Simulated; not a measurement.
A crystal relaxed with r2SCAN in a PAW code has space group P6_3/mmc (No. 194) and a = 4.340 Å, c = 7.636 Å.

```
atom  site       x       y       z
  Xx    2a  0.0000  0.0000  0.0000
  Cl    2c  0.3333  0.6667  0.2500
```

r2SCAN gives a direct gap of 5.76 eV at Γ. With HSE06 the gap is 6.44 eV and direct, at Γ. Meshes: r2SCAN 12×12×4, HSE06 6×6×2. r2SCAN's ε∞ is 2.2 along x and y, 2.3 along z.

Q: Which element is Xx?
A. K
B. H
C. Li
D. Cs

A: A. Xx is K: KCl (NiAs type). K is surrounded by 6 Cl at 3.15 Å; Cl is surrounded by 6 K at 3.15 Å.

All values are calculated for a non-magnetic cell, which may be hypothetical.

The meshes of the hybrids are coarse, so their gaps aren't converged to the digits shown.

Timing: 8 timed runs behind this took 15 s to 4.7 min of wall time each (median 39 s), on 2 threads of Intel Xeon at 2.5 GHz (Skylake/Cascade Lake). Shared hosts; development build.
